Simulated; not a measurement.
Theory: DFT PBE, scalar-relativistic, plane waves, PAW. All cells share a 420 eV cutoff and Γ-centred k meshes spaced at most about 0.3 Å⁻¹ (2π included). No spin polarisation in the final relaxations.

All energies are static (0 K, no zero-point motion). All come from trial cells, and lower structures may exist.

Problem. Order these relaxed structures of SnSe by energy, lowest first, with the energy over the lowest of them.
A.

Space group I4/mcm (No. 140). a = 10.866 Å, b = 10.866 Å, c = 6.121 Å, α = 90.00°, β = 90.00°, γ = 90.00°
```csv
atom,site,symmetry,x,y,z
Sn,8h,m.2m,0.8760,0.3760,0.5000
Se,8h,m.2m,0.1313,0.3687,0.5000
```

B.

Space group P1 (No. 1). a = 6.163 Å, b = 7.139 Å, c = 7.154 Å, α = 79.79°, β = 64.73°, γ = 64.71°
```
atom  site  symmetry       x       y       z
  Sn    1a         1  0.3135  0.7744  0.6343
  Sn    1a         1  0.7189  0.2255  0.3657
  Sn    1a         1  0.0850  0.6338  0.2276
  Sn    1a         1  0.9468  0.3662  0.7723
  Se    1a         1  0.5522  0.6326  0.2303
  Se    1a         1  0.4158  0.3674  0.7697
  Se    1a         1  0.7827  0.7708  0.6355
  Se    1a         1  0.1850  0.2292  0.3645
```

Solution. B (0 meV/atom), A (39 meV/atom). Forms: B P1; A I4/mcm. Counting Se atoms around Sn (those within 1.25 times the shortest such distance or 1.15 times the sum of covalent radii; a plus sign parts nearer from farther groups): B has Sn 3+2; A has Sn 2+2.

Weakly bound directions are ill-defined at this level, which has no dispersion term (P1, I4/mcm), and this can change margins and order among such cells. Cells relaxed within their symmetry can be saddle points. The P1 cell of SnSe came from shaking the I4/mcm one. The part of the Crystallography Open Database at hand lists SnSe in space groups No. 62, 63, 225; no cell shown has one of them. Some types were kept out of the candidates beforehand, so the set may lack a known form.

Timing: of two of the runs behind this (PBE cell relaxation; inputs of 8 atoms), the shorter took 35 s of wall time and the longer 2 min, on 4 threads of Intel Xeon Platinum 8259CL (Skylake/Cascade Lake). Launch command: `dft run input.yaml --threads 4 --pin off --max-ram 8192MiB --backend cpu --events-out ev --progress --plain --runs-dir out`. The hosts were shared, so the times are rough. The program was a development build.
